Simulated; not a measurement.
## Calculated field gradients at the nuclei for Ga2S3 at a changed volume

The cell is a structure deposited in the COD, relaxed with PBE at fixed cell and then changed (volume scaled by 0.96, ions relaxed).

Space group Cc (No. 9); a = 10.9569, b = 6.3086, c = 6.9261 Å, β = 121.17°.

| site | Wyckoff | site symmetry | x | y | z |
| --- | --- | --- | --- | --- | --- |
| Ga1 | 4a | 1 | 0.5410 | 0.9027 | 0.1225 |
| Ga3 | 4a | 1 | 0.1998 | 0.9307 | 0.1160 |
| S5 | 4a | 1 | 0.4886 | 0.5803 | 0.9790 |
| S7 | 4a | 1 | 0.3392 | 0.8947 | 0.5054 |
| S9 | 4a | 1 | 0.6807 | 0.0782 | 0.0099 |

One atom of each set is listed; the run and its k-mesh use a cell of 10 atoms with edges of 6.32, 6.32, 6.93 Å.

Level of theory: DFT, PBE, plane waves and PAW, scalar-relativistic, 420 eV cutoff, Γ-centred 8×8×7 k-points, Fermi–Dirac smearing 0.02 eV.

C_Q = eQV_zz/h, which is 24.18 MHz for Q = 1 b and V_zz = 10²¹ V/m²; η = (V_xx − V_yy)/V_zz.

⁶⁹Ga: I = 3/2, Q = 171.0 mb; S-33: I = 3/2, Q = -69.40 mb. Nuclear quadrupole moments: year-2017 set (Pyykkö).

```
site  atoms                 first shell  V_zz (10²¹ V/m²)     η  C_Q (MHz)
 Ga1      2          4 S at 2.21–2.33 Å             -5.39  0.31      -22.3
 Ga3      2          4 S at 2.21–2.32 Å             -5.64  0.18      -23.3
  S5      2  2 Ga at 2.21 Å, angle 103°            -15.41  0.46       25.9
  S7      2         3 Ga at 2.31–2.32 Å             -8.72  0.12       14.6
  S9      2         3 Ga at 2.30–2.33 Å             -8.79  0.03       14.8
```

At Ga1 and Ga3 V_zz points along its shortest bond, to S (within 4°) in each case. At S7 and S9 V_zz stands upright on the plane through its three neighbours (within 2°) in each case. At S5 V_zz stands upright on the plane of its two bonds (within 1°).

Cost: the run behind this (10 atoms in its input) took 93 s of wall time on 4 threads of Intel Xeon Platinum 8488C (Sapphire Rapids), with a peak memory of 1.6 GiB. Launch command: `dft run input.yaml --threads 4 --pin off --max-ram 8192MiB --backend cpu --events-out ev --progress --plain --runs-dir out`. The host was shared with other jobs. The program was a development build.
